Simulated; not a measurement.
# Sb: LDA, GGA and meta-GGA on one cell

Aim: hold the geometry of Sb and change the functional (LDA, PBEsol, r²SCAN), with LAPW and PAW, to see how pressure and electronic structure move.

Computed with an electronic-structure code (DFT, scalar-relativistic, functionals as named in each step, unless a step's input says otherwise).

1 further run of the same task is left out (set aside as unsound or not needed).

### Step 1. Starting point

Symmetry: Im-3m, No. 229, cubic system. The conventional cell has a = 3.792 Å, b = 3.792 Å, c = 3.792 Å, α = 90.00°, β = 90.00°, γ = 90.00°. Sb (site symmetry m-3m) is surrounded by 8 Sb at 3.28 Å.

Structure file:

```xyz
1
Lattice="-1.8959 1.8959 1.8959 1.8959 -1.8959 1.8959 1.8959 1.8959 -1.8959" Properties=species:S:1:pos:R:3 pbc="T T T"
Sb    0.0000    0.0000    0.0000
```

### Step 2. LDA, LAPW

input.yaml reads:

```yaml
crystal:
  lattice:
    - [-1.8959232765, 1.8959232765, 1.8959232765]
    - [1.8959232765, -1.8959232765, 1.8959232765]
    - [1.8959232765, 1.8959232765, -1.8959232765]
  atoms:
    - { symbol: Sb, position: [0.0, 0.0, 0.0] }
kpoints:
  mp_grid: { grid: [17, 17, 17] }
  band_path:
    path:
      - [0.0, 0.0, 0.0]
      - [0.5, -0.5, 0.5]
      - [0.0, 0.0, 0.5]
      - [0.0, 0.0, 0.0]
      - [0.25, 0.25, 0.25]
      - [0.5, -0.5, 0.5]
      - [0.25, 0.25, 0.25]
      - [0.0, 0.0, 0.5]
    npoints: 5
scf:
  occupations: { method: fermi_dirac, width: 0.05 }
hamiltonian:
  xc: lda
  pseudopotentials: { kind: all_electron, lapw: { basis_error: 0.0005 } }
output:
  forces: true
  stress: true
  eigenvalues: true
```

Started as:

```bash
$ dft run input.yaml --threads 1 --pin off --max-ram 2048MiB --backend cpu --events-out ev --progress --plain --runs-dir out
```

Standard output, cut to the lines that bear on the results:

```text
LAPW: plane waves up to 6.883 Å⁻¹, error target 5.0e-4 eV per atom; small_component_spin mean_spin; Sb in spheres of 1.642 Å, 23 of its electrons in bands, Dirac shells []
[...]
Pseudopotentials: kind: all_electron
Pseudopotential: Sb, LAPW, valence charge 23, Koelling and Harmon's equation, gaussian nucleus
Functional definition: SPW92
[...]
Crystal: 1 atoms, lattice volume = 27.260 Å³
Basis set: ecut = 180.49428248632896 eV, 141 PW (Γ), exchange–correlation at level 2
Bands: 16, of which v1, the nominal top of the filled ones, is band 12 counted from 1 (11 counted from 0)
Symmetry: 48 space group operations
Space group: Im-3m (ITA 229), of the structure as read, at distance tolerance 3.0e-5 Å
k-points: 165 of 4913
[...]
SCF iter   1: F=—  HF=-176219.479054 eV  |F-HF|=—  |Δ(HF+E_count)|=         —  Δρ=5.54e-3  dr2=4.69e-3  ethr=2.03e-5  ⟨swp⟩=3.8  Hψ=19242  notcnv=0
[...]
SCF iter   7: F=-176219.468739 eV  HF=-176219.468739 eV  |F-HF|=1.95e-9  |Δ(HF+E_count)|=   1.41e-8  Δρ=1.00e-5  dr2=4.05e-8  ethr=1.88e-9  ⟨swp⟩=2.0  Hψ=7367  notcnv=0
[...]
NSCF: frozen V_eff on 36 k-points
SCF converged after 7 iterations
Free energy (F): -176219.468739 eV
[...]
E sigma→0 (E₀):  -176219.465276 eV
Entropy (-TS):   -0.006926 eV (-6.926 meV/atom)
Fermi energy:    14.004378 eV
[...]
--- Forces (eV/Å), atoms counted from 1 ---
  atom   1  Sb     0.00000000    -0.00000000     0.00000000
[...]
--- Stress (GPa, compression-positive) ---
       -4.048442       0.000000      -0.000000
        0.000000      -4.048442      -0.000000
       -0.000000      -0.000000      -4.048442
  P = ⅓ Tr σ = -4.0484 GPa (-40.484 kbar)
--- Band table (eV; the first three rows and the last of 165) ---
  k-point 0: bands = ["-129.8894", "-83.0123", "-83.0123", "-83.0123", "-15.0926", "-15.0926", "-15.0926", "-15.0234", "-15.0234", "1.2165", "19.2781", "19.2781", "19.2781", "25.2870", "25.2870", "25.2870"]
[...]
```

Run time: 13 s. Hardware: 1 thread, shared host.

Read from it: pressure -4.05 GPa; no gap.

### Step 3. LDA, PAW

Edit input.yaml of step 2 so:

```diff
@@ -24,3 +24,3 @@
   xc: lda
-  pseudopotentials: { kind: all_electron, lapw: { basis_error: 0.0005 } }
+  pseudopotentials: { kind: paw }
 output:
@@ -29 +29,6 @@
   eigenvalues: true
+  efg: { contact_densities: true }
+  write_density: true
+  write_potential: true
+  elf: true
+  volumetric_format: npy
```

Started as:

```bash
$ dft run input.yaml --threads 1 --pin off --max-ram 2048MiB --backend cpu --events-out ev --progress --plain --runs-dir out
```

Standard output, cut to the lines that bear on the results:

```text
Sb: output.efg is read without spin–orbit coupling, which moves field gradients at and beside such atoms by some per cent and up to a factor of two; PAW files take it under magnetization.noncollinear and magnetization.spin_orbit
[...]
Pseudopotentials: kind: paw
Pseudopotential: Sb, paw, valence charge 15, recommended cutoff 420 eV (normal)
Functional definition: SPW92
[...]
Crystal: 1 atoms, lattice volume = 27.260 Å³
Basis set: ecut = 420 eV, 555 PW (Γ)
Bands: 12, of which v1, the nominal top of the filled ones, is band 8 counted from 1 (7 counted from 0)
Symmetry: 48 space group operations
Space group: Im-3m (ITA 229), of the structure as read, at distance tolerance 3.0e-5 Å
k-points: 165 of 4913
[...]
SCF iter   1: F=—  HF=-6335.601776 eV  |F-HF|=—  |Δ(HF+E_count)|=         —  Δρ=6.55e-3  dr2=4.80e-3  ethr=1.77e-3  ⟨swp⟩=5.6  Hψ=11635  notcnv=0
[...]
NSCF: frozen V_eff on 36 k-points
SCF converged after 7 iterations
Free energy (F): -6335.598887 eV
[...]
E sigma→0 (E₀):  -6335.595426 eV
Entropy (-TS):   -0.006921 eV (-6.921 meV/atom)
Fermi energy:    11.081553 eV
[...]
--- Forces (eV/Å), atoms counted from 1 ---
  atom   1  Sb    -0.00000000     0.00000000    -0.00000000
[...]
--- Stress (GPa, compression-positive) ---
       -4.072035      -0.000000      -0.000000
        0.000000      -4.072035       0.000000
       -0.000000       0.000000      -4.072035
  P = ⅓ Tr σ = -4.0720 GPa (-40.720 kbar)
--- PAW observables at the nuclei: V_zz in 10²¹ V/m², potentials from the cell's mean, atoms counted from 1 ---
  atom   1  Sb V_zz =    -0.000000   η = 0.0000   by run symmetry: forbidden
            electrostatic potential = -8411.151204 V   contact ρ = 1344803.734381 e/Å³
--- Band table (eV; the first three rows and the last of 165) ---
  k-point 0: bands = ["-18.0374", "-18.0374", "-18.0374", "-17.9686", "-17.9686", "-1.7070", "16.3576", "16.3576", "16.3576", "22.3435", "22.3435", "22.3435"]
[...]
```

Wall time 5.8 s (1 thread, shared host).

In short: pressure -4.07 GPa; no gap.

### Step 4. PBEsol, LAPW

Edit input.yaml of step 3 so:

```diff
@@ -23,4 +23,4 @@
 hamiltonian:
-  xc: lda
-  pseudopotentials: { kind: paw }
+  xc: pbesol
+  pseudopotentials: { kind: all_electron, lapw: { basis_error: 0.0005 } }
 output:
@@ -29,6 +29 @@
   eigenvalues: true
-  efg: { contact_densities: true }
-  write_density: true
-  write_potential: true
-  elf: true
-  volumetric_format: npy
```

Started as:

```bash
$ dft run input.yaml --threads 1 --pin off --max-ram 2048MiB --backend cpu --events-out ev --progress --plain --runs-dir out
```

Standard output, cut to the lines that bear on the results:

```text
LAPW: plane waves up to 6.879 Å⁻¹, error target 5.0e-4 eV per atom; small_component_spin mean_spin; Sb in spheres of 1.642 Å, 23 of its electrons in bands, Dirac shells []
[...]
Pseudopotentials: kind: all_electron
Pseudopotential: Sb, LAPW, valence charge 23, Koelling and Harmon's equation, gaussian nucleus
Functional definition: PBEsol
[...]
Crystal: 1 atoms, lattice volume = 27.260 Å³
Basis set: ecut = 180.26667593657726 eV, 141 PW (Γ), exchange–correlation at level 2
Bands: 16, of which v1, the nominal top of the filled ones, is band 12 counted from 1 (11 counted from 0)
Symmetry: 48 space group operations
Space group: Im-3m (ITA 229), of the structure as read, at distance tolerance 3.0e-5 Å
k-points: 165 of 4913
[...]
SCF iter   1: F=—  HF=-176291.629709 eV  |F-HF|=—  |Δ(HF+E_count)|=         —  Δρ=5.89e-3  dr2=5.40e-3  ethr=2.33e-5  ⟨swp⟩=3.7  Hψ=19125  notcnv=0
[...]
SCF iter   7: F=-176291.619847 eV  HF=-176291.619847 eV  |F-HF|=6.05e-9  |Δ(HF+E_count)|=  1.75e-10  Δρ=1.17e-5  dr2=4.49e-8  ethr=3.67e-9  ⟨swp⟩=2.0  Hψ=7367  notcnv=0
[...]
NSCF: frozen V_eff on 36 k-points
SCF converged after 7 iterations
Free energy (F): -176291.619847 eV
[...]
E sigma→0 (E₀):  -176291.616339 eV
Entropy (-TS):   -0.007017 eV (-7.017 meV/atom)
Fermi energy:    14.185732 eV
[...]
--- Forces (eV/Å), atoms counted from 1 ---
  atom   1  Sb     0.00000000     0.00000000    -0.00000000
[...]
--- Stress (GPa, compression-positive) ---
       -2.971419      -0.000000      -0.000000
       -0.000000      -2.971419       0.000000
       -0.000000       0.000000      -2.971419
  P = ⅓ Tr σ = -2.9714 GPa (-29.714 kbar)
--- Band table (eV; the first three rows and the last of 165) ---
  k-point 0: bands = ["-130.0158", "-83.0395", "-83.0395", "-83.0395", "-14.9835", "-14.9835", "-14.9835", "-14.9156", "-14.9156", "1.4120", "19.5512", "19.5512", "19.5512", "25.3850", "25.3850", "25.3850"]
[...]
```

Run time: 13 s. Hardware: 1 thread, shared host.

This run gives: pressure -2.97 GPa; no gap.

### Step 5. PBEsol, PAW

Edit input.yaml of step 4 so:

```diff
@@ -24,3 +24,3 @@
   xc: pbesol
-  pseudopotentials: { kind: all_electron, lapw: { basis_error: 0.0005 } }
+  pseudopotentials: { kind: paw }
 output:
@@ -29 +29,6 @@
   eigenvalues: true
+  efg: { contact_densities: true }
+  write_density: true
+  write_potential: true
+  elf: true
+  volumetric_format: npy
```

Started as:

```bash
$ dft run input.yaml --threads 1 --pin off --max-ram 2048MiB --backend cpu --events-out ev --progress --plain --runs-dir out
```

Standard output, cut to the lines that bear on the results:

```text
Sb: output.efg is read without spin–orbit coupling, which moves field gradients at and beside such atoms by some per cent and up to a factor of two; PAW files take it under magnetization.noncollinear and magnetization.spin_orbit
[...]
Pseudopotentials: kind: paw
Pseudopotential: Sb, paw, valence charge 15, recommended cutoff 420 eV (normal)
Functional definition: PBEsol
[...]
Crystal: 1 atoms, lattice volume = 27.260 Å³
Basis set: ecut = 420 eV, 555 PW (Γ), exchange–correlation on 48×48×48 points (8 copies of the dense FFT grid, shifted against one another)
Bands: 12, of which v1, the nominal top of the filled ones, is band 8 counted from 1 (7 counted from 0)
Symmetry: 48 space group operations
Space group: Im-3m (ITA 229), of the structure as read, at distance tolerance 3.0e-5 Å
k-points: 165 of 4913
[...]
NSCF: frozen V_eff on 36 k-points
SCF converged after 7 iterations
Free energy (F): -6407.892167 eV
[...]
E sigma→0 (E₀):  -6407.888663 eV
Entropy (-TS):   -0.007009 eV (-7.009 meV/atom)
Fermi energy:    11.265019 eV
[...]
--- Forces (eV/Å), atoms counted from 1 ---
  atom   1  Sb     0.00000000    -0.00000000    -0.00000000
[...]
--- Stress (GPa, compression-positive) ---
       -2.980944       0.000000      -0.000000
        0.000000      -2.980944      -0.000000
        0.000000       0.000000      -2.980944
  P = ⅓ Tr σ = -2.9809 GPa (-29.809 kbar)
--- PAW observables at the nuclei: V_zz in 10²¹ V/m², potentials from the cell's mean, atoms counted from 1 ---
  atom   1  Sb V_zz =    -0.000000   η = 0.0000   by run symmetry: forbidden
            electrostatic potential = -8411.217041 V   contact ρ = 1348215.157472 e/Å³
--- Band table (eV; the first three rows and the last of 165) ---
  k-point 0: bands = ["-17.9047", "-17.9047", "-17.9047", "-17.8369", "-17.8369", "-1.5097", "16.6325", "16.6325", "16.6325", "22.4479", "22.4479", "22.4479"]
[...]
```

It took 6.1 s on 1 thread, shared host.

This run gives: pressure -2.98 GPa; no gap.

### Step 6. r²SCAN, LAPW

Edit input.yaml of step 5 so:

```diff
@@ -23,4 +23,4 @@
 hamiltonian:
-  xc: pbesol
-  pseudopotentials: { kind: paw }
+  xc: r2scan
+  pseudopotentials: { kind: all_electron, lapw: { basis_error: 0.0005 } }
 output:
@@ -29,6 +29 @@
   eigenvalues: true
-  efg: { contact_densities: true }
-  write_density: true
-  write_potential: true
-  elf: true
-  volumetric_format: npy
```

Started as:

```bash
$ dft run input.yaml --threads 1 --pin off --max-ram 2048MiB --backend cpu --events-out ev --progress --plain --runs-dir out
```

Standard output, cut to the lines that bear on the results:

```text
LAPW: plane waves up to 6.876 Å⁻¹, error target 5.0e-4 eV per atom; small_component_spin mean_spin; Sb in spheres of 1.642 Å, 23 of its electrons in bands, Dirac shells []
[...]
Pseudopotentials: kind: all_electron
Pseudopotential: Sb, LAPW, valence charge 23, Koelling and Harmon's equation, gaussian nucleus
Functional definition: r2SCAN
[...]
Crystal: 1 atoms, lattice volume = 27.260 Å³
Basis set: ecut = 180.12419943072098 eV, 141 PW (Γ), exchange–correlation at level 3
Bands: 16, of which v1, the nominal top of the filled ones, is band 12 counted from 1 (11 counted from 0)
Symmetry: 48 space group operations
Space group: Im-3m (ITA 229), of the structure as read, at distance tolerance 3.0e-5 Å
k-points: 165 of 4913
[...]
SCF iter   1: F=—  HF=-176392.057792 eV  |F-HF|=—  |Δ(HF+E_count)|=         —  Δρ=5.67e-3  dr2=4.96e-3  dr2_τ=1.03e-3  ethr=2.16e-5  ⟨swp⟩=3.8  Hψ=19310  notcnv=0
[...]
SCF iter   7: F=-176392.076948 eV  HF=-176392.076948 eV  |F-HF|=2.83e-8  |Δ(HF+E_count)|=   7.23e-7  Δρ=1.45e-5  dr2=9.23e-8  dr2_τ=3.47e-8  ethr=2.77e-9  ⟨swp⟩=3.0  Hψ=7806  notcnv=0
[...]
NSCF: frozen V_eff on 36 k-points
SCF converged after 7 iterations
Free energy (F): -176392.076948 eV
[...]
E sigma→0 (E₀):  -176392.073415 eV
Entropy (-TS):   -0.007065 eV (-7.065 meV/atom)
Fermi energy:    14.275108 eV
[...]
--- Forces (eV/Å), atoms counted from 1 ---
  atom   1  Sb     0.00000000    -0.00000000    -0.00000000
[...]
--- Stress (GPa, compression-positive) ---
       -0.657541       0.000000       0.000000
        0.000000      -0.657541      -0.000000
        0.000000      -0.000000      -0.657541
  P = ⅓ Tr σ = -0.6575 GPa (-6.575 kbar)
--- Band table (eV; the first three rows and the last of 165) ---
  k-point 0: bands = ["-134.0419", "-85.9139", "-85.9139", "-85.9139", "-15.8688", "-15.8688", "-15.8688", "-15.7949", "-15.7949", "0.9059", "19.9318", "19.9318", "19.9318", "25.8599", "25.8599", "25.8599"]
[...]
```

It took 16 s on 1 thread, shared host.

Read from it: pressure -0.66 GPa; no gap.

### Step 7. r²SCAN, PAW

Edit input.yaml of step 6 so:

```diff
@@ -24,3 +24,3 @@
   xc: r2scan
-  pseudopotentials: { kind: all_electron, lapw: { basis_error: 0.0005 } }
+  pseudopotentials: { kind: paw }
 output:
@@ -29 +29,2 @@
   eigenvalues: true
+  efg: { contact_densities: true }
```

Started as:

```bash
$ dft run input.yaml --threads 1 --pin off --max-ram 2048MiB --backend cpu --events-out ev --progress --plain --runs-dir out
```

Standard output, cut to the lines that bear on the results:

```text
Sb: output.efg is read without spin–orbit coupling, which moves field gradients at and beside such atoms by some per cent and up to a factor of two; PAW files take it under magnetization.noncollinear and magnetization.spin_orbit
[...]
Pseudopotentials: kind: paw
Pseudopotential: Sb, paw, valence charge 15, recommended cutoff 500 eV (meta_gga)
Functional definition: r2SCAN
[...]
Crystal: 1 atoms, lattice volume = 27.260 Å³
Basis set: ecut = 500 eV, 675 PW (Γ), exchange–correlation on 96×96×96 points (64 copies of the dense FFT grid, shifted against one another)
Bands: 12, of which v1, the nominal top of the filled ones, is band 8 counted from 1 (7 counted from 0)
Symmetry: 48 space group operations
Space group: Im-3m (ITA 229), of the structure as read, at distance tolerance 3.0e-5 Å
k-points: 165 of 4913
[...]
NSCF: frozen V_eff on 36 k-points
SCF converged after 6 iterations
Free energy (F): -6498.765489 eV
[...]
E sigma→0 (E₀):  -6498.761958 eV
Entropy (-TS):   -0.007063 eV (-7.063 meV/atom)
Fermi energy:    11.354481 eV
[...]
--- Forces (eV/Å), atoms counted from 1 ---
  atom   1  Sb    -0.00000000     0.00000000    -0.00000000
[...]
--- Stress (GPa, compression-positive) ---
       -0.674639      -0.000000      -0.000000
        0.000000      -0.674639      -0.000000
       -0.000000       0.000000      -0.674639
  P = ⅓ Tr σ = -0.6746 GPa (-6.746 kbar)
--- PAW observables at the nuclei: V_zz in 10²¹ V/m², potentials from the cell's mean, atoms counted from 1 ---
  atom   1  Sb V_zz =    +0.000000   η = 0.0000   by run symmetry: forbidden
            electrostatic potential = -8411.595884 V   contact ρ = 1349296.800779 e/Å³
--- Band table (eV; the first three rows and the last of 165) ---
  k-point 0: bands = ["-18.7592", "-18.7592", "-18.7592", "-18.6848", "-18.6848", "-2.0163", "17.0160", "17.0160", "17.0160", "22.8972", "22.8972", "22.8972"]
[...]
```

It took 9.7 s on 1 thread, shared host.

Result: pressure -0.67 GPa; no gap.

### Step 8. Functionals side by side

| run | pressure (GPa) | SCF cycles, all passes | time |
| --- | --- | --- | --- |
| LDA, LAPW | -4.05 | 7 | 13 s |
| LDA, PAW | -4.07 | 7 | 5.8 s |
| PBEsol, LAPW | -2.97 | 7 | 13 s |
| PBEsol, PAW | -2.98 | 7 | 6.1 s |
| r²SCAN, LAPW | -0.66 | 7 | 16 s |
| r²SCAN, PAW | -0.67 | 6 | 9.7 s |

### Step 9. What came out

| quantity | value |
| --- | --- |
| pressure, LDA (LAPW) | -4.05 GPa |
| pressure, PBEsol (LAPW) | -2.97 GPa |
| pressure, r²SCAN (LAPW) | -0.66 GPa |

What this shows: LAPW pressures run LDA (-4.0 GPa) < PBEsol (-3.0 GPa) < r²SCAN (-0.7 GPa); a lower pressure means a smaller equilibrium volume. Over the pairs set side by side here (LDA, PBEsol, r²SCAN), PAW stays within 0.02 GPa of LAPW. Spin-orbit coupling is left out, though the cell holds Sb; in elements this heavy it can shift bands and gaps by tenths of an eV.
